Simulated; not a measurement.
# LaTiO3 (perovskite): zero-pressure volume and bulk modulus with rPW86-PBE + rVV10

An exercise on one series of results from a longer session: the logs are not shown, and one member is left open.

Program: an electronic-structure code. Level of theory: DFT rPW86-PBE + rVV10 with U = 3 eV on Ti 3d, scalar-relativistic, plane waves, PAW. These are calculated values, not measurements.

2 further runs of the same task are left out: 1 that didn't finish, 1 set aside as unsound or not needed.

**The starting structure**

Symmetry: Pm-3m, No. 221, cubic system. The conventional cell has a = 3.920 Å, b = 3.920 Å, c = 3.920 Å, α = 90.00°, β = 90.00°, γ = 90.00°. La (site symmetry m-3m) has 12 O at 2.77 Å as nearest neighbours. Around Ti (site symmetry m-3m) lie 6 O at 1.96 Å. O (site symmetry 4/mmm) has 2 Ti at 1.96 Å and 4 La at 2.77 Å as nearest neighbours.

As a file:

```
CELL_PARAMETERS angstrom
3.92000 0.00000 0.00000
0.00000 3.92000 0.00000
0.00000 0.00000 3.92000
ATOMIC_POSITIONS crystal
La 0.00000 0.00000 0.00000
Ti 0.50000 0.50000 0.50000
O 0.00000 0.50000 0.50000
O 0.50000 0.50000 0.00000
O 0.50000 0.00000 0.50000
```

At PBE+U (U_eff = 3 eV on Ti 3d), an earlier run found 8.14 GPa for this cell of 12.047 Å³/atom (6×6×6 mesh), metallic, moments in the atoms' spheres La 0.13; Ti 0.51 μB. The cell is compressed at this level.

The first run:

input.yaml reads:

```yaml
crystal:
  lattice:
    - [3.9200045988, 0.0, 0.0]
    - [0.0, 3.9200045988, 0.0]
    - [0.0, 0.0, 3.9200045988]
  atoms:
    - { symbol: La, position: [0.0, 0.0, 0.0] }
    - { symbol: Ti, position: [0.5, 0.5, 0.5], spin: 0.57 }
    - { symbol: O, position: [0.0, 0.5, 0.5] }
    - { symbol: O, position: [0.5, 0.5, 0.0] }
    - { symbol: O, position: [0.5, 0.0, 0.5] }
basis:
  ecutwfc: 420
  ecutrho_ratio: 4
kpoints:
  mp_grid: { grid: [6, 6, 6] }
hamiltonian:
  xc: { exchange: rpw86, correlation: pbe }
  dispersion: rvv10
  hubbard: { sites: [{ species: Ti, l: d, u_eff: 3.0 }] }
scf:
  occupations: { method: gaussian, width: 0.05 }
  lower_state_search: "off"
output:
  forces: true
  stress: true
  eigenvalues: true
  populations: true
  hubbard: { sites: [{ species: La, l: f }, { species: Ti, l: d }] }
magnetization:
  spin_polarized: true
checkpoint:
  read: start.run
  write: ck
  compress: false
  write_wavefunctions: false
  write_every: 100000
```

start.run holds the state of a PBE+U run on this cell.

Launch:

```console
$ dft run input.yaml --threads 8 --pin off --max-ram 12288MiB --backend cpu --events-out ev --progress --plain --runs-dir out
```

Among the steps run: At the given cell; Stepping to 12.938 Å³/atom; Volume × 0.98 of the new zero; Volume × 1.02 of the new zero; Volume × 0.96 of the new zero; Volume × 1.04 of the new zero.

One of the session's tables, all rows but one given; the rest of the session is left out.

It belongs to the step «Energy and pressure against volume». 

```
volume (Å³/atom)  energy (meV/atom)  pressure (GPa)
          12.420              11.48            6.99
          12.679                  ?               ?
          12.938               0.00            0.04
          13.197               2.51           -3.15
          13.455               9.97           -5.97
```

Q: Estimate the row for volume (Å³/atom) = 12.679 from the others.

Worked estimate for «energy (meV/atom)». A straight line through the neighbours (12.420, 11.48) and (12.938, 0.00) gives 11.48 + (0.00 − 11.48) × (12.679 − 12.420) / (12.938 − 12.420) = 5.74; a parabola fitted to 3 rows on both sides gives 2.99.

As computed: energy (meV/atom): 2.92; pressure (GPa): 3.53. In «energy (meV/atom)» the line misses by +2.82 and the parabola by +0.07.

To keep in mind: Warnings in the runs' records: filled band counts differ across k points, symmetry narrowed by occupation matrices, spin hold released, stability check not made.

Run times: 7 of the runs behind this (inputs of 5 atoms) needed 3.7 to 7.9 s of wall time each (median 4.3 s), on 8 threads of Arm Neoverse V1. Among them: PBE+U single point, 4.3 s. The hosts were shared, and the program was a development build.
